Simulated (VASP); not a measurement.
## H4CN2O: electric field gradients with r2SCAN

H4CN2O:

```
H C N O
1.0
     5.57800    0.00000    0.00000
     0.00000    5.57800    0.00000
     0.00000    0.00000    4.68600
H C N O
8 2 4 2
Direct
  0.25970 0.75970 0.28435
  0.75970 0.74030 0.71565
  0.74030 0.24030 0.28435
  0.24030 0.25970 0.71565
  0.14372 0.64372 0.96284
  0.64372 0.85628 0.03716
  0.85628 0.35628 0.96284
  0.35628 0.14372 0.03716
  0.00000 0.50000 0.33019
  0.50000 0.00000 0.66981
  0.14602 0.64602 0.18034
  0.64602 0.85398 0.81966
  0.85398 0.35398 0.18034
  0.35398 0.14602 0.81966
  0.00000 0.50000 0.60173
  0.50000 0.00000 0.39827
```

The cell comes from a database or a generator and needn't be the stable form of this composition.

- Program: VASP 6.6.1
- Task: electric field gradients
- Functional: r2SCAN
- Potentials or basis: VASP PAW PBE potentials, release 64 (H, C, N, O)
- Cutoff: 520 eV
- k mesh: 4 × 4 × 5
- Occupations: fermi-dirac, width 0.02 eV
- Spin: no spin polarisation
- Dipole correction: no
- Further INCAR settings: LREAL = Auto; ALGO = Normal; EDIFF = 1e-08; NBANDS = 38

- Pressure: -2.0 GPa
- Largest force: 0.287 eV/Å
- Band gap on the k mesh: 5.56 eV, direct

Forces in eV/Å, atoms in the order of the input:
```
H   -0.183 -0.183 -0.125
H   -0.183  0.183  0.125
H    0.183  0.183 -0.125
H    0.183 -0.183  0.125
H   -0.013 -0.013  0.273
H   -0.013  0.013 -0.273
H    0.013  0.013  0.273
H    0.013 -0.013 -0.273
C    0.000  0.000 -0.124
C    0.000  0.000  0.124
N    0.030  0.030 -0.018
N    0.030 -0.030  0.018
N   -0.030 -0.030 -0.018
N   -0.030  0.030  0.018
O    0.000  0.000 -0.165
O    0.000  0.000  0.165
```

Stress tensor (GPa, compression positive):
```
-1.49  0.00  0.00
 0.00 -1.49  0.00
 0.00  0.00 -2.86
```

Levels at points of the mesh, in eV from the valence-band top:
| k point | band 21 | band 22 | band 23 | band 24 | band 25 | band 26 | band 27 | band 28 |
| --- | --- | --- | --- | --- | --- | --- | --- | --- |
| (0.00, 0.00, 0.00) | -1.07 | -0.64 | -0.64 | 0.00 | 5.56 | 6.42 | 6.42 | 8.48 |
| (0.50, 0.00, 0.00) | -0.77 | -0.77 | -0.32 | -0.32 | 6.16 | 6.16 | 7.22 | 7.22 |
| (0.50, 0.50, 0.00) | -0.69 | -0.69 | -0.25 | -0.25 | 6.05 | 6.05 | 7.64 | 7.64 |

Electric field gradients, principal values (V/Å²):
| atom | Vxx | Vyy | Vzz |
| --- | --- | --- | --- |
| 1 H | -12.972 | -19.223 | 32.194 |
| 2 H | -12.972 | -19.223 | 32.194 |
| 3 H | -12.972 | -19.223 | 32.194 |
| 4 H | -12.972 | -19.223 | 32.194 |
| 5 H | -13.329 | -19.545 | 32.874 |
| 6 H | -13.329 | -19.545 | 32.874 |
| 7 H | -13.329 | -19.545 | 32.874 |
| 8 H | -13.329 | -19.545 | 32.874 |
| 9 C | -18.075 | -20.135 | 38.211 |
| 10 C | -18.075 | -20.135 | 38.211 |
| 11 N | 26.403 | 50.611 | -77.014 |
| 12 N | 26.403 | 50.611 | -77.014 |
| 13 N | 26.403 | 50.611 | -77.014 |
| 14 N | 26.403 | 50.611 | -77.014 |
| 15 O | -1.554 | -126.277 | 127.831 |
| 16 O | -1.554 | -126.277 | 127.831 |

Run time: 5.7 min on 1 thread of Intel(R) Xeon(R) 6975P-C (Granite Rapids), with other jobs on the host, peak memory 0.29 GiB.

Caveat: the PAW data sets were made with another functional, which shifts forces and pressure a little; an odd mesh through Γ misses points on the zone boundary, where band edges often lie. r2SCAN opens gaps a little over a GGA but as a rule still falls short of measured ones.
